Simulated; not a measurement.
PBi, AsBi, SbBi: one prototype (buckled honeycomb monolayer), with P, As, Sb on the same site. Each was relaxed with r2SCAN in a PAW code, and the gaps are read on those cells (d direct, i indirect). Simulated, non-magnetic, generated structures, which need not be known phases.

| compound | a (Å) | gap, PBE (eV) | gap, r2SCAN (eV) | gap, HSE06 (eV) |
| --- | --- | --- | --- | --- |
| PBi | 3.852 | 1.51 d (Γ) | 1.85 i (Γ → Γ–M (0.67)) | 2.13 i (Γ → Γ–M (0.67)) |
| AsBi | 3.969 | 1.13 d (Γ) | 1.47 d (Γ) | 1.70 d (Γ) |

Task: Fill in the row for SbBi.

Result:
```json
{"compound": "SbBi", "a (Å)": "4.214", "gap, PBE (eV)": "1.02 d (Γ)", "gap, r2SCAN (eV)": "1.35 d (Γ)", "gap, HSE06 (eV)": "1.53 d (Γ)"}
```
Sb is surrounded by 3 Bi at 2.94 Å; Bi is surrounded by 3 Sb at 2.94 Å.

Spin-orbit coupling is left out; in compounds of Pb, Bi, Tl or Hg it can lower a gap by up to about 1 eV, split its edges or invert the bands.

The meshes of the hybrids are coarse, so their gaps aren't converged to the digits shown.

Cost: 10 of the runs behind this (inputs of 2 atoms) took 6.3 to 45 s of wall time each (median 14 s), on 2 threads of AMD EPYC 7R13 (Zen 3), plus one NVIDIA H100 GPU for 6 of the runs. The hosts were shared, so the times are rough. The program was a development build.
